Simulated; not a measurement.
# CoSi$_{6}$Ru$_{5}$ (P4/mmm) at 2 levels of theory

One geometry, relaxed with PBE; plane waves with PAW potentials, scalar-relativistic. Collinear spin, ending at 0.8 μB a primitive cell. Gaps are the least over mesh and band path; pressure is positive in compression.

```
CELL_PARAMETERS angstrom
4.13622 0.00000 0.00000
0.00000 4.13622 0.00000
0.00000 0.00000 8.72503
ATOMIC_POSITIONS crystal
Co 0.00000 0.00000 0.00000
Si 0.50000 0.00000 0.50000
Si 0.50000 0.00000 0.16271
Si 0.50000 0.00000 0.83729
Si 0.00000 0.50000 0.50000
Si 0.00000 0.50000 0.16271
Si 0.00000 0.50000 0.83729
Ru 0.00000 0.00000 0.66984
Ru 0.00000 0.00000 0.33016
Ru 0.50000 0.50000 0.66864
Ru 0.50000 0.50000 0.33136
Ru 0.50000 0.50000 0.00000
```

```tsv
level	cutoff (eV)	k mesh	gap (eV)	pressure (GPa)	largest moment (μB)
PBE	420	10×10×6	0	0.0	0.65
```

Problem. What comes out on the same cell with r2SCAN?

Solution.
```csv
level,cutoff (eV),k mesh,gap (eV),pressure (GPa),largest moment (μB)
r2SCAN,500,10×10×6,0,-5.9,1.10
```

The state reached may not be the lowest one.

The cell was found from a structure generator's guess, not taken from experiment.

Timing: 3 of the runs behind this (inputs of 12 atoms) took 3.4 to 9.4 min of wall time each, on 4 threads of Intel Xeon at 2.5 GHz (Skylake/Cascade Lake). Of these: r2SCAN single point, 7.4 min; PBE cell relaxation, 9.4 min. Each time covers all that its run computed. The hosts were shared, so the times are rough. The program was a development build.
